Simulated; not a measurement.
ErZn: relaxed-ion elastic tensor

Level of theory: DFT PBE, scalar-relativistic, plane waves, PAW, and for the lanthanide a 4f-in-core norm-conserving potential. Settings: 770 eV plane-wave cutoff, Γ-centred 16×16×16 mesh, Fermi-Dirac smearing of 0.15 eV. No spin polarisation.

Relaxed structure:
```
CELL_PARAMETERS angstrom
3.52484 0.00000 0.00000
0.00000 3.52484 0.00000
0.00000 0.00000 3.52484
ATOMIC_POSITIONS crystal
Er 0.00000 0.00000 0.00000
Zn 0.50000 0.50000 0.50000
```

It was reached by relaxing an invented guess, and it needn't be the stable form of this composition. In a metal, frequencies and elastic constants depend on the k mesh and the smearing, soft modes and shear constants most.

(1) Give the relaxed-ion elastic constants (GPa, Voigt order xx yy zz yz xz xy, on the Cartesian axes of the cell above).

(2) Is the crystal stable against homogeneous strain?

(3) And the moduli of a polycrystal (Hill averages)?

## Answers

(1)
```
96.5 51.7 51.7  0.0  0.0  0.0
51.7 96.5 51.7  0.0  0.0  0.0
51.7 51.7 96.5  0.0  0.0  0.0
 0.0  0.0  0.0 50.3  0.0  0.0
 0.0  0.0  0.0  0.0 50.3  0.0
 0.0  0.0  0.0  0.0  0.0 50.3
```

(2) Yes: the least eigenvalue of the tensor is 44.7 GPa.

(3) B = 67 GPa, G = 36 GPa, E = 92 GPa, ν = 0.27.

The lanthanide is trivalent by construction, without f bands, f moments or other valences.

Run time: the PBE elastic-constant run behind this (2 atoms in its input) took 6.9 min (wall time) on one thread of Arm Neoverse V1, with a peak memory of 1.2 GiB. Launch command: `dft run input.yaml --threads 1 --pin off --max-ram 2560MiB --backend cpu --events-out ev --progress --plain --runs-dir out`. The host was shared, and the program was a development build.
